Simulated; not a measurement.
# YbP, relaxed from a PbO-type start to space group P4/mmm (read at 0.02 Å)

Computed with an electronic-structure code (plane waves, PAW, 420 eV cutoff): PBE+U (U_eff = 6 eV on Yb 4f), scalar-relativistic, collinear spin, 6×6×8 k-mesh, Gaussian smearing of 0.05 eV. The datasets are the program's generated set soft_2.

```yaml
crystal:
  lattice:
    - [5.23627, 0.00000, 0.00000]
    - [0.00000, 5.23627, 0.00000]
    - [0.00000, 0.00000, 3.09560]
  atoms:
    - { symbol: Yb, position: [0.50000, 0.00000, 0.49984] }
    - { symbol: Yb, position: [0.00000, 0.50000, 0.50016] }
    - { symbol: P, position: [0.00000, 0.00000, 0.00000] }
    - { symbol: P, position: [0.50000, 0.50000, 0.00000] }
```

The start was a prototype's sites filled with these elements. The Crystallography Open Database lists the compound in space group Fm-3m (rock salt), so this is a trial structure.

Magnetic state: non-magnetic, site spin moments none.

The cell above was scaled in volume, and shape and atoms were relaxed at each volume within its symmetry. Energies are counted from the cell above.

```
V (Å³/atom)  ΔE (meV/atom)  P from the stress (GPa)
     20.370           6.61                     2.64
     20.795           1.54                     1.24
     21.219           0.00                    -0.02
     21.644           1.63                    -1.14
     22.068           6.07                    -2.14
     22.705          17.35                    -3.47
     23.341          33.47                    -4.61
```

Do the energies and the pressures agree? Compare −ΔE/ΔV between neighbouring points (1 meV/Å³ = 0.1602 GPa) with the mean of their pressures.

| interval (Å³/atom) | −ΔE/ΔV (GPa) | mean P (GPa) |
| --- | --- | --- |
| 20.37 to 20.79 | 1.9 | 1.9 |
| 20.79 to 21.22 | 0.6 | 0.6 |
| 21.22 to 21.64 | -0.6 | -0.6 |
| 21.64 to 22.07 | -1.7 | -1.6 |
| 22.07 to 22.70 | -2.8 | -2.8 |
| 22.70 to 23.34 | -4.1 | -4.0 |
They differ by 0.04 GPa at most.

What do the two routes give for V0, B0 and B0′?

A third-order Birch–Murnaghan fit of the energies: V0 = 21.21 Å³/atom, B0 = 60 GPa, B0′ = 4.6. A polynomial of P in ln V, with B = −dP/d ln V at P = 0: V0 = 21.21 Å³/atom, B0 = 59 GPa, B0′ = 4.6.

B0·V0 = 59.7 GPa × 21.21 Å³ = 7.90 eV/atom sets the scale: near the minimum ΔE ≈ ½ B0 V0 x², with x = V/V0 − 1, and a pressure of 0.6 GPa squeezes the volume by about 1 %. At the ends of the curve: x = −3.9 % predicts 6.1 meV/atom and the run gives 6.6; x = +10.1 % predicts 40.0 meV/atom and the run gives 33.5. The lopsidedness is anharmonic: atoms resist being pushed together more than being pulled apart.

Spin–orbit coupling, which matters for such heavy elements, is left out. The run wasn't fully tested for a lower electronic state. The run holds 0.9 f electrons more on Yb than the trivalent ion has, so it is divalent here. In such compounds it is trivalent as a rule, so this state is likely an artefact, and the extra f charge swells the ion. The run is a metal.

Timing: 7 of the runs behind this (inputs of 4 atoms) needed 44 to 63 s of wall time each (median 51 s), on 2 threads of Arm Neoverse V2. Launch command: `dft run input.yaml --threads 2 --pin off --max-ram 2662MiB --backend cpu --events-out ev --progress --plain --runs-dir out`. The hosts were shared, and the program was a development build.
